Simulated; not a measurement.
A run of the program:

input.yaml

```yaml
crystal:
  lattice:
    - [0.0, 2.37642005, 2.37642005]
    - [2.37642005, 0.0, 2.37642005]
    - [2.37642005, 2.37642005, 0.0]
  atoms:
    - { symbol: Cr, position: [0.0, 0.0, 0.0], spin: 3.0 }
    - { symbol: "N", position: [0.25, 0.25, 0.25] }
hamiltonian:
  xc: lda
  pseudopotentials: { kind: paw }
  hubbard: { sites: [{ species: Cr, l: d, u_eff: 8.0 }] }
magnetization:
  spin_polarized: true
kpoints:
  mp_grid: { grid: [10, 10, 10] }
scf:
  occupations: { method: fermi_dirac, width: 0.05 }
output:
  forces: true
  stress: true
  eigenvalues: true
  write_density: true
  write_potential: true
  elf: true
  volumetric_format: npy
relax:
  f_tol: 0.01
  max_steps: 40
  cell: { stress_tol: 0.05 }
```

Potentials or basis: built-in PAW.

The run is started by

```bash
$ dft run input.yaml --threads 2 --pin off --max-ram 5632MiB --backend cpu --events-out ev --progress --plain --runs-dir out
```

Hardware: 2 threads of Intel(R) Xeon(R) Platinum 8488C (Sapphire Rapids), with other jobs on the host.

How long does it take, and how much memory?

It took 34 s on 2 threads of Intel(R) Xeon(R) Platinum 8488C (Sapphire Rapids), with other jobs on the host, peak memory 0.68 GiB. Counts: scf iterations 74, plane waves 531, k points 47, bands 15, ion steps 9.
